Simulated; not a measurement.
Input

```yaml
crystal:
  lattice:
    - [4.4615525767, 0.0, 0.0]
    - [0.0, 4.4615525767, 0.0]
    - [0.0, 0.0, 4.4615525767]
  atoms:
    - { symbol: Ni, position: [1.0, 0.0, 0.0] }
    - { symbol: Ni, position: [0.5, 0.5, 0.5] }
    - { symbol: Ni, position: [0.25, 1.0, 0.5] }
    - { symbol: Ni, position: [0.75, 0.0, 0.5] }
    - { symbol: Ni, position: [0.5, 0.25, 0.0] }
    - { symbol: Ni, position: [0.5, 0.75, 1.0] }
    - { symbol: Ni, position: [0.0, 0.5, 0.25] }
    - { symbol: Ni, position: [0.0, 0.5, 0.75] }
hamiltonian:
  xc: pbe
  pseudopotentials:
    kind: paw
    paw:
      Ni: "pseudopotentials/Ni.paw"
basis:
  ecutwfc: 420
  fft_grid_basis: typed
kpoints:
  mp_grid: { grid: [8, 8, 8], shift: [0, 0, 0] }
magnetization:
  spin_polarized: false
scf:
  occupations: { method: fermi_dirac, width: 0.1 }
```

Output

```
Engine: dft, x86_64-unknown-linux-gnu
Pseudopotentials: kind: paw
Pseudopotential: Ni, paw, valence charge 18, recommended cutoff 420 eV (normal) 
Functional definition: PBE
  parameter kappa = 0.804
  parameter beta = 0.06672455060314922
  exchange = pbe_x(kappa = kappa, mu = beta*pi^2/3)
  correlation = pbe_c(beta = beta)
Crystal: 8 atoms, lattice volume = 88.809 Å³
Basis set: ecut = 420 eV, 1743 PW (Γ)
Bands: 87, of which v1, the nominal top of the filled ones, is band 72 counted from 1 (71 counted from 0)
Symmetry: 48 space group operations
Space group: Pm-3n (ITA 223), of the structure as read, at distance tolerance 4.5e-5 Å
k-points: 35 of 512
Non-local potential: Ni, projectors of the file, l = 0: 3, l = 1: 2, l = 2: 3, l = 3: 1
PAW form: soft (Blöchl's): semilocal exchange-correlation on the pseudo side does not see the compensation charge
PAW one-centre angular grid: Ni, 590 points (default); XC on 64 Gauss nodes
Initial density: superposition of atomic densities (neutral atoms: chi_scale 0, normalization atom), corrected by the library's trained network
Initial wavefunctions: pseudopotential atomic-orbital guess
Functional: x = pbe(κ = 0.804, μ = 0.2195149727645171), c = pbe(β = 0.06672455060314922)
SCF iter   1: F=—  HF=-46716.729049 eV  |F-HF|=—  |Δ(HF+E_count)|=         —  Δρ=1.56e-2  dr2=1.13e-1  ethr=1.77e-3  ⟨swp⟩=5.1  Hψ=9089  notcnv=0  defer=101
SCF iter   2: F=—  HF=-46716.718806 eV  |F-HF|=—  |Δ(HF+E_count)|=   1.02e-2  Δρ=4.56e-3  dr2=1.28e-2  ethr=7.83e-5  ⟨swp⟩=1.9  Hψ=3770  notcnv=0  defer=105
SCF iter   3: F=—  HF=-46716.718168 eV  |F-HF|=—  |Δ(HF+E_count)|=   6.38e-4  Δρ=1.26e-3  dr2=1.11e-3  ethr=8.86e-6  ⟨swp⟩=1.4  Hψ=2971  notcnv=0  defer=105
SCF iter   4: F=—  HF=-46716.718135 eV  |F-HF|=—  |Δ(HF+E_count)|=   3.35e-5  Δρ=2.46e-4  dr2=2.56e-5  ethr=7.70e-7  ⟨swp⟩=1.2  Hψ=2995  notcnv=0  defer=105
SCF iter   5: F=—  HF=-46716.718149 eV  |F-HF|=—  |Δ(HF+E_count)|=   1.39e-5  Δρ=1.18e-4  dr2=5.19e-6  ethr=1.77e-8  ⟨swp⟩=2.0  Hψ=5238  notcnv=0  defer=105
SCF iter   6: F=—  HF=-46716.718148 eV  |F-HF|=—  |Δ(HF+E_count)|=   8.17e-7  Δρ=2.10e-5  dr2=2.54e-7  ethr=3.60e-9  ⟨swp⟩=2.6  Hψ=5012  notcnv=0  defer=105
SCF iter   7: F=—  HF=-46716.718148 eV  |F-HF|=—  |Δ(HF+E_count)|=   1.01e-7  Δρ=1.87e-5  dr2=3.13e-7  ethr=6.94e-11  ⟨swp⟩=3.1  Hψ=7644  notcnv=0
SCF iter   8: F=-46716.718148 eV  HF=-46716.718148 eV  |F-HF|=3.40e-9  |Δ(HF+E_count)|=   1.86e-8  Δρ=4.01e-6  dr2=4.95e-9  ethr=6.94e-11  ⟨swp⟩=2.0  Hψ=6302  notcnv=0
SCF 1 converged in 8 iterations: F = -46716.718148 eV  dr2 = 4.95e-9
SCF converged after 8 iterations
Free energy (F): -46716.718148 eV
Harris-Foulkes:  -46716.718148 eV  (|F-HF|=3.40e-9)
Internal energy: -46716.045649 eV  (E = F + TS)
E sigma→0 (E₀):  -46716.381898 eV
Entropy (-TS):   -0.672499 eV (-84.062 meV/atom)
Fermi energy:    17.581633 eV
--- Per-component energies (eV) ---
  E_band       = -2323.972408
  E_kinetic    = 2258.943790
  E_local      = -27891.334450  (includes V_loc(G=0)·N_el)
  E_nonlocal   = 5094.951293
  E_hartree    = 11650.869395
  E_xc         = -676.645702
  E_vxc        = -872.419676  (∫ρ·V_xc dr)
  E_paw        = -13045.261787  (= ΣΔE_a)
  E_vpaw       = -4215.857696  (= ΣTr[D̂ρ^β])
  E_aug_tail   = 0.004303  (compensation charges beyond the density's cutoff)
  E_ewald      = -24107.572490
  E_smearing   = -0.672499  (= −TS)
  E_closure    = 0.000000  (closes the sum)
  Σ components = -46716.718148   (vs F -46716.718148, Δ=0.00e0)
```

Time and hardware: the run behind this (8 atoms in its input) needed 11 s on 2 threads (processor not recorded). The program was a development build.
